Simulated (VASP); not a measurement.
Here is a VASP 6.6.1 calculation.

The input INCAR:

```
PREC     = Accurate       # precision mode
ENCUT    = 520            # plane-wave cutoff, eV
EDIFF    = 1E-6           # SCF threshold, eV
ISMEAR   = -1             # smearing method
SIGMA    = 0.02           # smearing width, eV
LREAL    = False          # projectors in reciprocal space
LASPH    = True           # aspherical terms in the spheres
NELM     = 100            # most SCF steps
ALGO     = Normal         # electronic algorithm
ISIF     = 2              # what is computed and relaxed
LWAVE    = False          # write WAVECAR
LCHARG   = True           # write CHGCAR
GGA      = PE             # functional
LELF     = True           # ELF
LVHAR    = True         
NBANDS   = 26             # bands
```

The input KPOINTS:

```
regular mesh
0
Gamma
  6 6 4
```

The input POSCAR:

```
Cd2SO
1.0
    3.8592867240      0.0000000000      0.0000000000
   -1.9296433620      3.3422403435      0.0000000000
    0.0000000000      0.0000000000      6.3534433022
O S Cd
1 1 2
Direct
    0.6666666667      0.3333333333      0.0049300252
    0.3333333333      0.6666666667      0.4914436408
    0.6666666667      0.3333333333      0.6613578965
    0.3333333333      0.6666666667      0.0922684375
```

Potentials or basis: VASP PAW PBE potentials, release 64 (O, S, Cd).

Launch:

```bash
$ cat potpaw_PBE.64/O/POTCAR potpaw_PBE.64/S/POTCAR potpaw_PBE.64/Cd/POTCAR > POTCAR
$ mpirun -np 1 vasp_std > vasp.out
```

Q: What does it give for the largest force?

A: 0.133 eV/Å.

Q: What does it give for the pressure?

A: 3.0 GPa.

Stress tensor (GPa, compression positive):
```
2.84 0.00 0.00
0.00 2.84 0.00
0.00 0.00 3.18
```

Timing: the PBE single point behind this (4 atoms in its input) took 32 s on one MPI rank of Intel Xeon Platinum 8488C (Sapphire Rapids). The host was shared with other jobs, which can slow a run.
